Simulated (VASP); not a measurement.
Here is a VASP 6.6.1 calculation.

Contents of INCAR:

```
PREC = Accurate
ENCUT = 400
EDIFF = 1E-7
ISMEAR = 0
SIGMA = 0.05
LREAL = Auto
LASPH = True
NELM = 60
ALGO = Fast
ISIF = 2
LWAVE = False
LCHARG = False
GGA = PE
IVDW = 13
NBANDS = 148
ISYM = 0
NCORE = 4
```

File KPOINTS:

```
regular mesh
0
Gamma
  1 1 1
```

The input POSCAR:

```
Si49H20                                 
1.0
    7.6805938572      7.6805938572      0.0000000000
   -7.6805938572      7.6805938572      0.0000000000
    0.0000000000      0.0000000000     23.4276500000
  Si              H             
    49    20
Selective dynamics
Direct
     0.6850347753211871    0.3150153620507258    0.4099212245049227   T   T   T
     0.8140879032177110    0.6823086125087277    0.4098382300703891   T   T   T
     0.0494575251793559    0.9506349023477090    0.4285077640363855   T   T   T
     0.3177084997107052    0.1859584836266453    0.4098259411213017   T   T   T
     0.9631238130968058    0.5402075739962406    0.4384004540630693   T   T   T
     0.2057059286441584    0.7942373151416487    0.4273986491909372   T   T   T
     0.4597996088514659    0.0369544983613372    0.4383288289052238   T   T   T
     0.5389886461796347    0.4610317332339369    0.4399435344686304   T   T   T
     0.8742940676429313    0.3902786179083638    0.3774047018451507   T   T   T
     0.8831998782677067    0.8717341930385263    0.3755857088897857   T   T   T
     0.1282945721532796    0.1168451462331367    0.3755792918191057   T   T   T
     0.3878951577929991    0.3768038259019415    0.3780237493416749   T   T   T
     0.1131141077713336    0.6304418437150039    0.3770923177776461   T   T   T
     0.3695882174013053    0.8867855053293532    0.3771076893167191   T   T   T
     0.6097478304385928    0.1257712083642060    0.3773671211172952   T   T   T
     0.6232438279305865    0.6121223210175204    0.3780194747794687   T   T   T
     0.9983259047588422    0.2521937242962217    0.3240126214479823   T   T   T
     0.0023398691174911    0.7497629710350041    0.3120342979164198   T   T   T
     0.2502720302381957    0.9976352078110540    0.3120542980561832   T   T   T
     0.4983655709383502    0.2511443861430550    0.3124586363502078   T   T   T
     0.2487772957848715    0.5012538653114448    0.3252071153485192   T   T   T
     0.4987969907284488    0.7512149379892529    0.3251942676933786   T   T   T
     0.7478451557486639    0.0016983246474418    0.3240102789338180   T   T   T
     0.7489135013979983    0.5016267192348364    0.3124670061406560   T   T   T
     0.8727097548743821    0.1273196906804029    0.2645109319328354   T   T   T
     0.8759723421339466    0.6250436082709732    0.2568148418738093   T   T   T
     0.1236767421996808    0.8763369750730197    0.2556440100232161   T   T   T
     0.3749596711044625    0.1240231953898556    0.2568229284339408   T   T   T
     0.1263147320229854    0.3746381011087764    0.2646403670638181   T   T   T
     0.3730421046711099    0.6269643136816555    0.2651562683753076   T   T   T
     0.6253900744570514    0.8737066722126064    0.2646390366951388   T   T   T
     0.6226138535246601    0.3774239285339028    0.2565868650495125   T   T   T
     0.7503273388271192    0.2496808706979278    0.2025659164868258   T   T   T
     0.7482702343063539    0.7518766274734250    0.2025704303669822   T   T   T
     0.9956412513304532    0.0043678352842831    0.2025008623360582   T   T   T
     0.2481261264791386    0.2517254105190558    0.2025729155474241   T   T   T
     0.0029478006266232    0.4973599072196831    0.2028077289613337   T   T   T
     0.2514418303885252    0.7485577246052693    0.2022933962644554   T   T   T
     0.5026418964912677    0.9970596787290652    0.2028091645486515   T   T   T
     0.4954363101666276    0.5045699992544034    0.2026981231222590   T   T   T
     0.8750000000000000    0.3750000000000000    0.1455075519999980   F   F   F
     0.8750000000000000    0.8750000000000000    0.1455075519999980   F   F   F
     0.1250000000000000    0.1250000000000000    0.1455075519999980   F   F   F
     0.3750000000000000    0.3750000000000000    0.1455075519999980   F   F   F
     0.1250000000000000    0.6250000000000000    0.1455075519999980   F   F   F
     0.3750000000000000    0.8750000000000000    0.1455075519999980   F   F   F
     0.6250000000000000    0.1250000000000000    0.1455075519999980   F   F   F
     0.6250000000000000    0.6250000000000000    0.1455075519999980   F   F   F
     0.2549961241253126    0.7446329117268577    0.5223659146352354   T   T   T
     0.9516281893000027    0.2983718106999973    0.1067115139999970   F   F   F
     0.7983718106999973    0.4516281893000027    0.1067115139999970   F   F   F
     0.9516281893000027    0.7983718106999973    0.1067115139999970   F   F   F
     0.7983718106999973    0.9516281893000027    0.1067115139999970   F   F   F
     0.2016281893000027    0.0483718106999973    0.1067115139999970   F   F   F
     0.0483718106999973    0.2016281893000027    0.1067115139999970   F   F   F
     0.4516281893000027    0.2983718106999973    0.1067115139999970   F   F   F
     0.2983718106999973    0.4516281893000027    0.1067115139999970   F   F   F
     0.2016281893000027    0.5483718106999973    0.1067115139999970   F   F   F
     0.0483718106999973    0.7016281893000027    0.1067115139999970   F   F   F
     0.4516281893000027    0.7983718106999973    0.1067115139999970   F   F   F
     0.2983718106999973    0.9516281893000027    0.1067115139999970   F   F   F
     0.7016281893000027    0.0483718106999973    0.1067115139999970   F   F   F
     0.5483718106999973    0.2016281893000027    0.1067115139999970   F   F   F
     0.7016281893000027    0.5483718106999973    0.1067115139999970   F   F   F
     0.5483718106999973    0.7016281893000027    0.1067115139999970   F   F   F
     0.3854520338611633    0.7799898940680036    0.5344089890010327   T   T   T
     0.1726160207692761    0.8119220591723437    0.5628562295548851   T   T   T
     0.2398751351932268    0.6092900076943980    0.5315903520260601   T   T   T
     0.0124541161723247    0.9876189226059359    0.4878090062739190   T   T   T
```

Potentials or basis: VASP PAW PBE potentials, release 64 (Si, H).

Run with:

```sh
$ cat potpaw_PBE.64/Si/POTCAR potpaw_PBE.64/H/POTCAR > POTCAR
$ mpirun -np 8 vasp_gam > vasp.out
```

Problem. Predict the band gap on the k mesh.

Solution. 0.50 eV, direct.

Problem. What does it give for the dispersion energy per atom?

Solution. -0.200 eV.

Problem. Predict the largest force.

Solution. 0.354 eV/Å.

Forces in eV/Å, atoms in the order of the input:
```
Si  -0.065  0.000 -0.116
Si   0.087 -0.005 -0.110
Si   0.018  0.000 -0.001
Si   0.087  0.005 -0.110
Si  -0.053  0.001 -0.029
Si   0.003  0.000 -0.003
Si  -0.053 -0.002 -0.030
Si   0.047  0.000 -0.034
Si  -0.025 -0.013  0.001
Si   0.007 -0.019 -0.015
Si   0.007  0.019 -0.015
Si   0.030  0.007 -0.003
Si  -0.015 -0.016  0.008
Si  -0.015  0.016  0.008
Si  -0.024  0.013  0.001
Si   0.030 -0.006 -0.003
Si   0.013  0.000 -0.011
Si  -0.017 -0.027  0.021
Si  -0.017  0.027  0.021
Si   0.007  0.000  0.057
Si  -0.002  0.004 -0.010
Si  -0.002 -0.003 -0.010
Si   0.013  0.001 -0.010
Si   0.006  0.000  0.057
Si   0.010  0.000  0.006
Si  -0.009  0.003  0.014
Si  -0.005  0.000  0.003
Si  -0.009 -0.003  0.015
Si  -0.007 -0.014  0.006
Si   0.008  0.000 -0.008
Si  -0.007  0.014  0.006
Si  -0.005  0.000  0.007
Si   0.008  0.000  0.018
Si   0.010 -0.005  0.012
Si   0.012  0.000  0.027
Si   0.010  0.005  0.012
Si   0.011  0.004  0.014
Si   0.009  0.000  0.015
Si   0.011 -0.004  0.014
Si   0.002  0.000  0.019
Si   0.260  0.025 -0.014
Si  -0.348 -0.019 -0.063
Si  -0.348  0.020 -0.064
Si  -0.323 -0.002 -0.034
Si   0.295  0.000 -0.070
Si   0.295  0.001 -0.069
Si   0.260 -0.024 -0.013
Si  -0.324  0.002 -0.035
Si   0.015 -0.001 -0.023
H   -0.272 -0.023 -0.003
H    0.255  0.023  0.074
H   -0.249  0.028  0.090
H    0.283 -0.025 -0.025
H   -0.249 -0.027  0.090
H    0.283  0.025 -0.025
H   -0.248  0.025  0.087
H    0.289 -0.030 -0.014
H   -0.286  0.008 -0.014
H    0.258 -0.016  0.070
H   -0.285 -0.008 -0.014
H    0.258  0.016  0.070
H   -0.272  0.023 -0.003
H    0.255 -0.023  0.074
H   -0.248 -0.025  0.087
H    0.289  0.030 -0.014
H    0.010  0.002  0.004
H    0.013 -0.005  0.011
H    0.015  0.002 -0.001
H    0.002  0.000 -0.005
```

Time and hardware: the PBE+D4 single point behind this (69 atoms in its input) took 2 min (wall time) on 8 MPI ranks of Intel Xeon 6975P-C (Granite Rapids). The host was shared with other jobs.
